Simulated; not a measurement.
Start of a relaxation of Rb₂Se₃I:

```xyz
6
Lattice="6.8666 0.0000 0.0000 0.0000 4.2631 4.0769 0.0000 -4.2631 4.0769" Properties=species:S:1:pos:R:3 pbc="T T T"
Rb    3.4333    2.1907    2.1182
Rb    3.4333   -2.1907    2.1182
Se    0.0000   -1.3894    3.9379
Se    0.0000    1.3894    3.9379
Se    3.4333    0.0000    3.8391
I     3.4333    0.0000    7.4942
```

These are results of DFT PBE, scalar-relativistic, plane waves, PAW, not measurements. Cutoff 420 eV, Gaussian smearing, Γ-centred meshes. Cell and atoms relax first on a coarse mesh, the cell is then made exact in the group found at 0.06 to 0.08 Å, and last on a converged mesh; the steps can't lower the symmetry of their start. No spin polarisation.

A guess keeps its type if space group and coordination stay and the shape of the cell changes little (axis ratios within about 15 %, angles within 6°); the volume may change.

Task: Will the relaxed cell still be of the starting type?

Result: It doesn't keep its type. The symmetry goes from Amm2 (No. 38) to Cmmm (No. 65). The volume per atom grows by 8.4 %, from 39.8 to 43.1 Å³. The shortest distance goes from 2.45 Å (Rb–I) to 2.36 Å (Se–Se). Counting neighbours within 15 % of an atom's shortest distance, the start has I 2, Rb 2, Se 1/4 and the end I 4, Rb 8, Se 1/4. In detail, at the end around Rb lie 2 I at 3.58 Å, 2 Se at 3.58 Å and 4 Se at 3.87 Å; Se on a site of symmetry 2mm has 1 Se at 2.36 Å, 2 Se at 2.80 Å and 4 Rb at 3.87 Å; around I lie 4 Rb at 3.58 Å; 1 more site not described.

```
CELL_PARAMETERS angstrom
4.78638 -5.32229 0.00000
4.78638 5.32229 0.00000
0.00000 0.00000 5.07713
ATOMIC_POSITIONS crystal
Rb 0.00000 0.50000 0.50000
Rb 0.50000 0.00000 0.50000
Se 0.37681 0.37681 0.00000
Se 0.62319 0.62319 0.00000
Se 0.50000 0.50000 0.50000
I 0.00000 0.00000 0.50000
```

The last run used a 6×6×6 mesh for its 6-atom cell and Gaussian smearing of 0.10 eV. These runs have no spin–orbit coupling, which can matter for I. An odd number of electrons in the primitive cell allows no gap without spin; a larger cell or a magnetic state could open one. Symmetry constrained the relaxation, so the result can be a saddle point. Another cell of the same search, in P1, lies 113 meV/atom lower, so this cell isn't the stable form at this level.

In counts of neighbours, a slash parts the counts of unlike sites.

Timing: 4 of the runs behind this (PBE cell relaxation; inputs of 6 atoms) needed 71 s to 13 min of wall time each, on 1 to 4 threads of Arm Neoverse V1. Launch command of the longest: `dft run input.yaml --threads 4 --pin off --max-ram 10240MiB --backend cpu --events-out ev --progress --plain --runs-dir out`. The hosts were shared, so the times are rough. The program was a development build.
